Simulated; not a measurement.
input.yaml

```yaml
crystal:
  lattice:
    - [14.0, 0.0, 0.0]
    - [0.0, 14.4, 0.0]
    - [0.0, 0.0, 14.8]
  atoms:
    - { symbol: Sb, position: [0.5, 0.5, 0.5], spin: 3.0 }
  symmetry: { detect: false, time_reversal: true }
hamiltonian:
  xc: revpbe
  pseudopotentials:
    kind: paw
    paw:
      Sb: "pseudopotentials/Sb.paw"
basis:
  ecutwfc: 420
  fft_grid_basis: typed
kpoints:
  mp_grid: { grid: [1, 1, 1], shift: [0, 0, 0] }
magnetization:
  spin_polarized: true
scf:
  occupations: { method: fermi_dirac, width: 0.01 }
```

Terminal output

```
Engine: dft, aarch64-unknown-linux-gnu
Pseudopotentials: kind: paw
Pseudopotential: Sb, paw, valence charge 15, recommended cutoff 420 eV (normal) 
Functional definition: revPBE
  parameter kappa = 1.245
  parameter beta = 0.06672455060314922
  exchange = pbe_x(kappa = kappa, mu = beta*pi^2/3)
  correlation = pbe_c(beta = beta)
Crystal: 1 atoms, lattice volume = 2983.680 Å³
Basis set: ecut = 420 eV, 58327 PW (Γ)
Bands: 13, of which v1, the nominal top of the filled ones, is band 8 counted from 1 (7 counted from 0)
Symmetry: 1 space group operations
k-points: 1
Non-local potential: Sb, projectors of the file, l = 0: 2, l = 1: 2, l = 2: 2, l = 3: 2
PAW form: soft (Blöchl's): semilocal exchange-correlation on the pseudo side does not see the compensation charge
PAW frozen core: Sb, regenerated for the run's functional, and the local potential with it (the file was generated under x = pbe(κ = 0.804, μ = 0.2195149727645171), c = pbe(β = 0.06672455060314922))
PAW one-centre angular grid: Sb, 590 points (default); XC on 64 Gauss nodes
Initial density: superposition of atomic densities (neutral atoms: chi_scale 0, normalization atom)
Starting moments: Σ|m| = 3 μB on 1 of 1 site
Initial wavefunctions: pseudopotential atomic-orbital guess
Functional: x = revpbe(κ = 1.245, μ = 0.2195149727645171), c = pbe(β = 0.06672455060314922)
iter 1 solved again at ethr=3.12e-5 eV; its pass at ethr=3.10e-3 eV (dr2=4.68e-3 eV) is discarded
SCF iter   1: F=—  HF=-6486.951479 eV  |F-HF|=—  |Δ(HF+E_count)|=         —  Δρ=1.49e-2 (↑1.47e-2 ↓1.49e-2)  dr2=6.02e-3  dr2_m=6.01e0  M=3.000 μB ∫|m|=3.000 μB  β_m=0.30  ethr=3.12e-5  ⟨swp⟩=5.5  Hψ=275  notcnv=0
eigensolver tolerance schedule calibrated: the retry pair's looser diagonalisation under-reported the residual by θ = 0.22 (0.11/decade); ethr = c·dr2/N_el runs at the constant in force after the calibration composes with the one it found (an armed cap, an earlier calibration), c = 8.0e-2
spin=Collinear: Resta preconditioning applied to the charge; magnetization (m = ρ↑ − ρ↓) channel mixes plain (no charge-response kernel on spin).
SCF iter   2: F=—  HF=-6487.654498 eV  |F-HF|=—  |Δ(HF+E_count)|=   7.03e-1  Δρ=1.05e-2 (↑1.05e-2 ↓1.05e-2)  dr2=1.99e-3  dr2_m=3.02e0  M=3.000 μB ∫|m|=3.000 μB  β_m=1.00  ethr=3.12e-5  ⟨swp⟩=5.5  Hψ=81  notcnv=0
spin-set hold released at iteration 2 (site moments show no strong build): the magnetisation degrees of freedom join the quasi-Newton model from the next iteration; the mixer history was kept
SCF iter   3: F=—  HF=-6487.754413 eV  |F-HF|=—  |Δ(HF+E_count)|=   9.99e-2  Δρ=2.49e-4 (↑2.49e-4 ↓1.94e-4)  dr2=8.04e-4  dr2_m=1.29e-3  M=3.000 μB ∫|m|=3.000 μB  β_m=0.30  ethr=1.07e-5  ⟨swp⟩=9.0  Hψ=107  notcnv=0  defer=1
SCF iter   4: F=—  HF=-6488.381227 eV  |F-HF|=—  |Δ(HF+E_count)|=   6.27e-1  Δρ=1.17e-4 (↑1.17e-4 ↓6.35e-5)  dr2=3.71e-4  dr2_m=1.70e-4  M=3.000 μB ∫|m|=3.000 μB  β_m=0.49  ethr=4.31e-6  ⟨swp⟩=7.0  Hψ=89  notcnv=0  defer=3
SCF iter   5: F=—  HF=-6488.381320 eV  |F-HF|=—  |Δ(HF+E_count)|=   9.34e-5  Δρ=5.95e-5 (↑5.95e-5 ↓2.58e-5)  dr2=4.60e-5  dr2_m=4.58e-5  M=3.000 μB ∫|m|=3.000 μB  β_m=0.71  ethr=1.99e-6  ⟨swp⟩=2.5  Hψ=43  notcnv=0  defer=3
SCF iter   6: F=—  HF=-6488.381408 eV  |F-HF|=—  |Δ(HF+E_count)|=   8.79e-5  Δρ=1.28e-5 (↑1.28e-5 ↓7.05e-6)  dr2=1.26e-5  dr2_m=7.10e-7  M=3.000 μB ∫|m|=3.000 μB  β_m=0.65  ethr=2.46e-7  ⟨swp⟩=3.0  Hψ=42  notcnv=0  defer=3
SCF iter   7: F=—  HF=-6488.381402 eV  |F-HF|=—  |Δ(HF+E_count)|=   6.71e-6  Δρ=1.67e-6 (↑1.67e-6 ↓4.28e-7)  dr2=3.74e-8  dr2_m=1.92e-8  M=3.000 μB ∫|m|=3.000 μB  β_m=0.83  ethr=5.36e-10  ⟨swp⟩=2.0  Hψ=77  notcnv=0
SCF iter   8: F=-6488.381402 eV  HF=-6488.381402 eV  |F-HF|=2.26e-9  |Δ(HF+E_count)|=   8.43e-8  Δρ=2.23e-7 (↑2.23e-7 ↓1.07e-7)  dr2=1.05e-9  dr2_m=5.75e-10  M=3.000 μB ∫|m|=3.000 μB  ethr=2.00e-10  ⟨swp⟩=2.5  Hψ=50  notcnv=0
SCF 1 converged in 8 iterations: F = -6488.381402 eV  dr2 = 1.05e-9
iteration 8: the least curvature of the free energy that was read at this close is 0.770 (0.982 in the run's own bands): not negative
SCF converged after 8 iterations
Magnetization: 3.0000 μB (9.0000 up, 6.0000 down)
Absolute magnetization: 3.0094 μB (∫|ρ↑−ρ↓|, with the PAW one-centre terms)
Spin contamination: 0.0011 ħ² per cell (⟨S²⟩ above its minimum at these occupations)
Per-site moments (μB) at R_I (Å): [(2.999963868252364, 5.775)]
Free energy (F): -6488.381402 eV
Harris-Foulkes:  -6488.381402 eV  (|F-HF|=2.26e-9)
Internal energy: -6488.381402 eV  (E = F + TS)
E sigma→0 (E₀):  -6488.381402 eV
Fermi energy:    -4.276682 eV
--- Per-component energies (eV) ---
  E_band       = -370.581276
  E_kinetic    = 205.219504
  E_local      = -3684.945478  (includes V_loc(G=0)·N_el)
  E_nonlocal   = 360.653762
  E_hartree    = 1667.085497
  E_xc         = -136.968783
  E_vxc        = -93.470964  (∫ρ·V_xc dr)
  E_paw        = -4580.399187  (= ΣΔE_a)
  E_vpaw       = -492.208907  (= ΣTr[D̂ρ^β])
  E_aug_tail   = -0.000001  (compensation charges beyond the density's cutoff)
  E_ewald      = -319.019804
  E_core_change = -0.006912  (= ΣΔE_core)
  E_smearing   = -0.000000  (= −TS)
  E_closure    = -0.000000  (closes the sum)
  Σ components = -6488.381402   (vs F -6488.381402, Δ=0.00e0)
--- Band table (eV) ---
  k-point 0 ↑: bands = ["-33.1458", "-33.1458", "-33.1458", "-33.1458", "-33.1458", "-13.2307", "-5.2951", "-5.2951", "-5.2951", "-0.5681", "0.3608", "0.3884", "0.4047"]
  k-point 0 ↓: bands = ["-32.8902", "-32.8902", "-32.8902", "-32.8902", "-32.8902", "-11.2852", "-3.2583", "-3.2582", "-3.2582", "0.0130", "0.6782", "0.7852", "0.7902"]
```

Launched by

```sh
dft run input.yaml --threads 4 --pin off --max-ram 8192MiB --backend cpu --events-out ev --progress --plain --runs-dir out
```

On 4 threads of Arm Neoverse V1 (shared host) this took about 10 s of wall time and 39 s of CPU time, with 1.6 GiB at the peak.
